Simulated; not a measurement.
Structure types of ZrN were relaxed at one common pressure (all-electron LAPW under PBE, scalar-relativistic, no spin polarisation, zero temperature). They take these volumes:

```tsv
type	space group	V (Å³/atom)
rocksalt	Fm-3m	11.28
CsCl	Pm-3m	10.58
WC	P-6m2	11.48
NiAs	P6_3/mmc	11.66
zincblende	F-43m	13.93
```

**Question.** At about which pressure, and is the densest type also the lowest in enthalpy?

**Answer.** 21 GPa. The densest is CsCl, and it is 810 meV/atom above rocksalt: its gain in pV doesn't pay for its higher energy here.

Time and hardware: 5 timed runs behind this (inputs of 2 to 4 atoms) took 17 to 54 s of wall time each (median 24 s), on one thread of Intel Xeon 6975P-C (Granite Rapids). The hosts were shared, and the program was a development build.
